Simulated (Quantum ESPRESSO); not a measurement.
# TiBr3 (Pm-3m) in Quantum ESPRESSO: reference runs

How does TiBr3 come out in PBE? The cell is run as given.

Program: Quantum ESPRESSO 7.5. These are calculated values, not measurements. Logs are shortened: lines on timing, memory, paths and dates and some standing lists are left out, and cuts for length are marked.

## Step 1: The crystal as given

The structure is cubic, space group Pm-3m (No. 221). The conventional cell has a = 4.656 Å, b = 4.656 Å, c = 4.656 Å, α = 90.00°, β = 90.00°, γ = 90.00°. Around Ti (site symmetry m-3m) lie 12 Br at 3.29 Å. Around Br (site symmetry 4/mmm) lie 4 Ti at 3.29 Å and 8 Br at 3.29 Å.

The cell was built by a generator and needn't be a form met in nature.

## Step 2: Single point, PBE

pw.in

```
&CONTROL
  calculation = 'scf'
  prefix = 'pwscf'
  outdir = './tmp'
  pseudo_dir = './pseudo'
  tprnfor = .true.
  tstress = .true.
  disk_io = 'nowf'
/
&SYSTEM
  ibrav = 0
  nat = 4
  ntyp = 2
  ecutwfc = 55
  ecutrho = 440
  nbnd = 24
  occupations = 'smearing'
  smearing = 'fd'
  degauss = 0.00367493
/
&ELECTRONS
  conv_thr = 8d-10
  electron_maxstep = 120
  mixing_beta = 0.5
/
ATOMIC_SPECIES
Ti    47.8670 ti_pbe_v1.4.uspp.F.UPF
Br    79.9040 br_pbe_v1.4.uspp.F.UPF
CELL_PARAMETERS angstrom
   4.6561129100    0.0000000000    0.0000000000
   0.0000000000    4.6561129100    0.0000000000
   0.0000000000    0.0000000000    4.6561129100
ATOMIC_POSITIONS crystal
Ti     0.0000000000    0.0000000000    0.0000000000
Br     0.0000000000    0.5000000000    0.5000000000
Br     0.5000000000    0.0000000000    0.5000000000
Br     0.5000000000    0.5000000000    0.0000000000
K_POINTS automatic
6 6 6 0 0 0
```

Potentials or basis: SSSP 1.3 efficiency PBE.

Launch:

```console
$ OMP_NUM_THREADS=1 pw.x -in pw.in > pw.out
```

pw.out:

```text
This program is part of the open-source Quantum ESPRESSO suite
     for quantum simulation of materials; please cite
[... 9 lines left out ...]
     --------------------
     sticks:   dense  smooth     PW     G-vecs:    dense   smooth      PW
     Sum        2709    1353    401               106143    37529    6031

     Using Slab Decomposition

     bravais-lattice index     =            0
     lattice parameter (alat)  =       8.7988  a.u.
     unit-cell volume          =     681.1882 (a.u.)^3
     number of atoms/cell      =            4
     number of atomic types    =            2
     number of electrons       =        33.00
     number of Kohn-Sham states=           24
     kinetic-energy cutoff     =      55.0000  Ry
     charge density cutoff     =     440.0000  Ry
     scf convergence threshold =      8.0E-10
     mixing beta               =       0.5000
     number of iterations used =            8  plain     mixing
     Exchange-correlation=  SLA  PW   PBX  PBC
                           (   1   4   3   4   0   0   0)

     celldm(1)=   8.798778  celldm(2)=   0.000000  celldm(3)=   0.000000
     celldm(4)=   0.000000  celldm(5)=   0.000000  celldm(6)=   0.000000

     crystal axes: (cart. coord. in units of alat)
               a(1) = (   1.000000   0.000000   0.000000 )
               a(2) = (   0.000000   1.000000   0.000000 )
               a(3) = (   0.000000   0.000000   1.000000 )

     reciprocal axes: (cart. coord. in units 2 pi/alat)
               b(1) = (  1.000000  0.000000  0.000000 )
               b(2) = (  0.000000  1.000000  0.000000 )
               b(3) = (  0.000000  0.000000  1.000000 )

     PseudoPot. # 1 for Ti read from file:
     ti_pbe_v1.4.uspp.F.UPF
     Pseudo is Ultrasoft + core correction, Zval = 12.0
     Generated by new atomic code, or converted to UPF format
     Using radial grid of  851 points,  6 beta functions with:
                l(1) =   0
                l(2) =   0
                l(3) =   1
                l(4) =   1
                l(5) =   2
                l(6) =   2
     Q(r) pseudized with  6 coefficients,  rinner =    1.000   1.000   1.000
                                                       1.000   1.000

     PseudoPot. # 2 for Br read from file:
     br_pbe_v1.4.uspp.F.UPF
     Pseudo is Ultrasoft + core correction, Zval =  7.0
     Generated by new atomic code, or converted to UPF format
     Using radial grid of  879 points,  6 beta functions with:
                l(1) =   0
                l(2) =   0
                l(3) =   1
                l(4) =   1
                l(5) =   2
                l(6) =   2
     Q(r) pseudized with  8 coefficients,  rinner =    1.100   1.100   1.100
                                                       1.100   1.100

     atomic species   valence    mass     pseudopotential
     Ti               12.00    47.86700     Ti( 1.00)
     Br                7.00    79.90400     Br( 1.00)

     48 Sym. Ops., with inversion, found

   Cartesian axes

     site n.     atom                  positions (alat units)
         1        Ti     tau(   1) = (   0.0000000   0.0000000   0.0000000  )
         2        Br     tau(   2) = (   0.0000000   0.5000000   0.5000000  )
         3        Br     tau(   3) = (   0.5000000   0.0000000   0.5000000  )
         4        Br     tau(   4) = (   0.5000000   0.5000000   0.0000000  )

     number of k points=    20  Fermi-Dirac smearing, width (Ry)=  0.0037
                       cart. coord. in units 2pi/alat
        k(    1) = (   0.0000000   0.0000000   0.0000000), wk =   0.0092593
        k(    2) = (   0.0000000   0.0000000   0.1666667), wk =   0.0555556
        k(    3) = (   0.0000000   0.0000000   0.3333333), wk =   0.0555556
        k(    4) = (   0.0000000   0.0000000  -0.5000000), wk =   0.0277778
        k(    5) = (   0.0000000   0.1666667   0.1666667), wk =   0.1111111
        k(    6) = (   0.0000000   0.1666667   0.3333333), wk =   0.2222222
[... 12 lines left out ...]
        k(   19) = (   0.3333333  -0.5000000  -0.5000000), wk =   0.0555556
        k(   20) = (  -0.5000000  -0.5000000  -0.5000000), wk =   0.0092593

     Dense  grid:   106143 G-vectors     FFT dimensions: (  60,  60,  60)

     Smooth grid:    37529 G-vectors     FFT dimensions: (  45,  45,  45)

     Check: negative core charge=   -0.000001

     Initial potential from superposition of free atoms

     starting charge      31.9999, renormalised to      33.0000

     negative rho (up, down):  1.218E-03 0.000E+00
     Starting wfcs are   22 randomized atomic wfcs +    2 random wfcs

     Self-consistent Calculation

     iteration #  1     ecut=    55.00 Ry     beta= 0.50
     Davidson diagonalization with overlap
     ethr =  1.00E-02,  avg # of iterations =  3.8

     negative rho (up, down):  2.785E-04 0.000E+00

     total energy              =    -258.05345479 Ry
     estimated scf accuracy    <       2.45637929 Ry

     iteration #  2     ecut=    55.00 Ry     beta= 0.50
     Davidson diagonalization with overlap
     ethr =  7.44E-03,  avg # of iterations =  4.2

     negative rho (up, down):  4.202E-04 0.000E+00

     total energy              =    -260.05439000 Ry
     estimated scf accuracy    <       5.34208400 Ry
[... 172 lines left out ...]
     iteration # 22     ecut=    55.00 Ry     beta= 0.50
     Davidson diagonalization with overlap
     ethr =  3.52E-11,  avg # of iterations =  2.0

     negative rho (up, down):  4.668E-04 0.000E+00

     total energy              =    -259.73892011 Ry
     estimated scf accuracy    <       0.00000002 Ry

     iteration # 23     ecut=    55.00 Ry     beta= 0.50
     Davidson diagonalization with overlap
     ethr =  3.52E-11,  avg # of iterations =  1.0

     negative rho (up, down):  4.668E-04 0.000E+00

     End of self-consistent calculation

          k = 0.0000 0.0000 0.0000 (  4697 PWs)   bands (ev):

   -52.2129 -28.4203 -28.4203 -28.4203  -9.2492  -7.5210  -7.5210   1.9275
     1.9275   1.9275   4.4267   4.4267   4.4267   5.9857   5.9857   6.0931
     6.0931   6.0931   6.1876   6.1876   6.1876   6.9050  13.0354  13.1659

          k = 0.0000 0.0000 0.1667 (  4709 PWs)   bands (ev):

   -52.2129 -28.4206 -28.4202 -28.4202  -9.1592  -7.6438  -7.5110   1.9990
     2.0271   2.0271   4.0395   4.2017   4.2017   5.4673   5.9323   5.9323
     6.0847   6.1967   6.3609   6.4424   6.4424   7.5739  12.6004  13.4548

          k = 0.0000 0.0000 0.3333 (  4701 PWs)   bands (ev):

   -52.2129 -28.4213 -28.4202 -28.4202  -8.9177  -7.9505  -7.4909   2.2041
     2.2829   2.2829   3.5215   3.7702   3.7702   4.6501   5.6372   5.6372
     6.2152   6.2493   6.8392   6.8963   6.8963   8.7557  11.5026  13.2229
[... 25 lines left out ...]
          k = 0.0000 0.3333 0.3333 (  4673 PWs)   bands (ev):

   -52.2129 -28.4212 -28.4212 -28.4201  -8.6253  -7.9814  -7.7594   1.4043
     2.5535   2.6974   3.1266   3.4852   3.7785   4.8882   4.9442   6.1525
     6.3328   6.7468   6.7519   6.7732   6.9326   9.8386  11.8119  11.8257

          k = 0.0000 0.3333-0.5000 (  4680 PWs)   bands (ev):

   -52.2129 -28.4215 -28.4212 -28.4201  -8.4225  -8.1360  -7.8096   1.2543
     2.5308   2.9549   3.1426   3.3234   3.5811   4.6106   5.2034   6.1586
     6.4578   6.5377   6.8423   6.8804   7.0867  10.0274  11.4287  12.0020

          k = 0.0000-0.5000-0.5000 (  4684 PWs)   bands (ev):

   -52.2129 -28.4215 -28.4215 -28.4200  -8.1304  -8.1166  -8.1166   1.0046
     2.6726   3.2439   3.2439   3.2689   3.2689   4.1737   5.4497   6.3706
     6.3797   6.4316   6.9971   7.0818   7.0818   9.9779  11.0041  12.8201

          k = 0.1667 0.1667 0.1667 (  4680 PWs)   bands (ev):

   -52.2129 -28.4206 -28.4206 -28.4206  -8.9892  -7.6746  -7.6746   1.5562
     2.4687   2.4687   3.5199   3.5199   4.3341   4.7418   5.9787   5.9787
     6.2026   6.2026   6.3274   6.8327   6.8327   8.5238  11.9466  13.0632

          k = 0.1667 0.1667 0.3333 (  4706 PWs)   bands (ev):

   -52.2129 -28.4212 -28.4205 -28.4205  -8.7650  -7.9370  -7.6536   1.5634
     2.4415   2.4874   3.1707   3.6267   3.9107   4.7125   5.7741   5.8336
     6.2753   6.4720   6.5237   6.8608   7.0711   9.4576  11.0479  12.5616

          k = 0.1667 0.1667-0.5000 (  4704 PWs)   bands (ev):

   -52.2129 -28.4216 -28.4205 -28.4204  -8.5641  -8.1573  -7.6429   1.8139
     2.0852   2.3619   3.1493   3.5742   4.1386   4.6100   5.5926   5.6625
     6.3241   6.6735   6.7606   6.8456   7.0332   9.7529  11.1589  12.0512

          k = 0.1667 0.3333 0.3333 (  4676 PWs)   bands (ev):

   -52.2129 -28.4212 -28.4212 -28.4204  -8.5655  -7.9703  -7.8086   1.3797
     2.0324   2.4709   2.9859   3.6394   4.0948   5.1199   5.5189   6.1431
     6.3452   6.5139   6.5317   6.9544   7.0585   9.3027  11.2586  13.0163

          k = 0.1667 0.3333-0.5000 (  4676 PWs)   bands (ev):

   -52.2129 -28.4215 -28.4211 -28.4204  -8.3748  -8.1228  -7.8414   1.3323
     1.9553   2.2689   2.8070   3.8332   4.2944   5.2843   5.2961   6.1626
     6.4257   6.5339   6.6951   6.9482   6.9863   8.9937  12.2493  12.3428

          k = 0.1667-0.5000-0.5000 (  4664 PWs)   bands (ev):

   -52.2128 -28.4215 -28.4215 -28.4204  -8.1158  -8.1053  -8.1053   1.1015
     2.1181   2.3106   2.3106   4.3303   4.3303   4.8877   5.5299   6.3862
     6.3947   6.4383   6.8889   6.9778   6.9778   8.6269  12.6054  13.1468

          k = 0.3333 0.3333 0.3333 (  4698 PWs)   bands (ev):

   -52.2128 -28.4211 -28.4211 -28.4211  -8.4057  -7.9479  -7.9479   1.3045
     1.8878   1.8878   2.1846   4.5667   4.5667   5.4792   6.1033   6.1033
     6.3633   6.3633   6.3883   7.0004   7.0004   8.2815  12.0747  13.7922

          k = 0.3333 0.3333-0.5000 (  4708 PWs)   bands (ev):

   -52.2128 -28.4214 -28.4211 -28.4210  -8.2477  -8.0961  -7.9366   1.4445
     1.5346   1.6755   2.0444   4.7502   5.0825   5.5568   6.0741   6.1272
     6.3706   6.4953   6.5567   6.7746   6.8820   7.8557  13.1965  13.2492

          k = 0.3333-0.5000-0.5000 (  4692 PWs)   bands (ev):

   -52.2128 -28.4214 -28.4214 -28.4210  -8.0860  -8.0825  -8.0825   1.3172
     1.4776   1.6670   1.6670   5.3219   5.3219   5.7439   5.8850   6.4116
     6.4251   6.4498   6.6196   6.6855   6.6855   7.3853  14.0054  14.0054

          k =-0.5000-0.5000-0.5000 (  4680 PWs)   bands (ev):

   -52.2128 -28.4213 -28.4213 -28.4213  -8.0709  -8.0709  -8.0709   1.2387
     1.4390   1.4390   1.4390   5.9262   5.9262   5.9262   6.3404   6.3404
     6.3404   6.4100   6.4100   6.4405   6.4405   6.9277  14.8724  14.8724

     the Fermi energy is     6.2986 ev

!    total energy              =    -259.73892011 Ry
     estimated scf accuracy    <          7.4E-11 Ry
     smearing contrib. (-TS)   =      -0.00686296 Ry
     internal energy E=F+TS    =    -259.73205715 Ry

     The total energy is F=E-TS. E is the sum of the following terms:
     one-electron contribution =     -57.86076768 Ry
     hartree contribution      =      41.02491060 Ry
     xc contribution           =     -96.22745600 Ry
     ewald contribution        =    -146.66874407 Ry

     convergence has been achieved in  23 iterations

     negative rho (up, down):  4.668E-04 0.000E+00

     Forces acting on atoms (cartesian axes, Ry/au):

     atom    1 type  1   force =     0.00000000    0.00000000    0.00000000
     atom    2 type  2   force =     0.00000000    0.00000000    0.00000000
     atom    3 type  2   force =     0.00000000    0.00000000    0.00000000
     atom    4 type  2   force =     0.00000000    0.00000000    0.00000000

     Total force =     0.000000     Total SCF correction =     0.000000

     Computing stress (Cartesian axis) and pressure

     negative rho (up, down):  4.668E-04 0.000E+00
          total   stress  (Ry/bohr**3)                   (kbar)     P=      -20.19
  -0.00013727   0.00000000   0.00000000          -20.19        0.00        0.00
   0.00000000  -0.00013727   0.00000000            0.00      -20.19        0.00
   0.00000000   0.00000000  -0.00013727            0.00        0.00      -20.19

=------------------------------------------------------------------------------=
   JOB DONE.
=------------------------------------------------------------------------------=
```

Run time: 2.4 min. Hardware: 1 thread of Intel Xeon Platinum 8259CL at 2.50GHz (Skylake/Cascade Lake), shared host; peak memory 0.44 GiB.

Results:

| Property | Result |
| --- | --- |
| Free energy | -3533.9280 eV |
| Pressure | -2.0 GPa |
| Band gap on the k mesh | none (metal or under the smearing width) |

Caveat: an odd number of electrons without spin polarisation forces a metal; a magnetic or distorted state may lie lower; semilocal functionals often make such compounds metallic where correlation or magnetic order opens a gap, which also shifts bond lengths.
